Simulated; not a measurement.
Input of a run:

The input input:

```
crystal:
  lattice:
    - [3.44798, 0.0, 0.0]
    - [0.0, 3.44798, 0.0]
    - [0.0, 0.0, 3.44798]
  atoms:
    - { symbol: Mg, position: [0.0, 0.0, 0.0] }
    - { symbol: Se, position: [0.5, 0.5, 0.5] }
hamiltonian:
  xc: { exchange: pbesol, correlation: pbesol, exx: { coeff: 0.25 } }
  pseudopotentials: { kind: paw }
kpoints:
  mp_grid: { grid: [4, 4, 4] }
scf:
  occupations: { method: fermi_dirac, width: 0.05 }
output:
  forces: true
  stress: true
  eigenvalues: true
  write_density: true
  write_potential: true
  elf: true
  volumetric_format: npy
```

Problem. What does it give for the pressure?

Solution. -2.2 GPa.

Problem. Predict the band gap on the k mesh.

Solution. 0.99 eV, indirect (least direct gap 1.19 eV).

Caveat: the k mesh is coarse (spacing up to 0.46 Å⁻¹), so the values aren't converged, least of all with exact exchange; the PAW data sets come from PBE, with cores solved anew for the run's functional, which leaves a small shift of forces and pressure; the thresholds are loose for stress. A k mesh can miss the band edges.

Run time: the PBEsol0 single point behind this (2 atoms in its input) took 31 s on one NVIDIA H100 GPU, with 2 threads of AMD EPYC 7R13 (Zen 3). The host was shared, so the time is rough. The program was a development build.
